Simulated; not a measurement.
Method: DFT PBE, scalar-relativistic, plane waves, PAW. All cells share a 420 eV cutoff and Γ-centred k meshes spaced at most about 0.3 Å⁻¹ (2π included). No spin polarisation.

These are static total energies at zero pressure.

Two forms of GaB2As3 were relaxed alike.

1.

Space group Cmc2_1 (No. 36). a = 10.800 Å, b = 6.239 Å, c = 5.917 Å, α = 90.00°, β = 90.00°, γ = 90.00°
```tsv
atom	site	symmetry	x	y	z
Ga	4a	m..	0.5000	0.3305	0.4998
B	8b	1	0.3276	0.8442	0.5017
As	8b	1	0.3132	0.8473	0.1416
As	4a	m..	0.5000	0.2864	0.0916
```

2.

Space group P3m1 (No. 156). a = 3.607 Å, b = 3.607 Å, c = 9.006 Å, α = 90.00°, β = 90.00°, γ = 120.00°
```
atom  site  symmetry       x       y       z
  Ga    1b       3m.  0.3333  0.6667  0.6637
   B    1a       3m.  0.0000  0.0000  0.0121
   B    1c       3m.  0.6667  0.3333  0.3169
  As    1a       3m.  0.0000  0.0000  0.7815
  As    1b       3m.  0.3333  0.6667  0.3904
  As    1c       3m.  0.6667  0.3333  0.0853
```

Problem. Which would you expect to be lower, and how large is the difference?

Solution. Cell 1 is lower, by 98 meV/atom. Cell 1 has Ga and B ordered on wurtzite sites, space group Cmc2_1 (No. 36), 16.6 Å³/atom and a gap of 0.90 eV on its mesh; cell 2 has Ga and B ordered on zinc blende sites, space group P3m1 (No. 156), 16.9 Å³/atom and a gap of 0.22 eV. In cell 1, around Ga lie 4 As at 2.43–2.45 Å; around B lie 4 As at 2.10–2.14 Å; As on a site of symmetry 1 is surrounded by 3 B at 2.10–2.14 Å and 1 Ga at 2.45 Å; 1 more site not described. In cell 2, Ga has 4 As at 2.34–2.46 Å; around B on its first site lie 4 As at 2.08–2.18 Å; As on its first site is surrounded by 1 B at 2.08 Å and 3 Ga at 2.34 Å; 3 more sites not described. Both come from invented guesses.

Kohn–Sham gaps at this level usually fall short of measured ones. Cells relaxed within their symmetry can be saddle points.
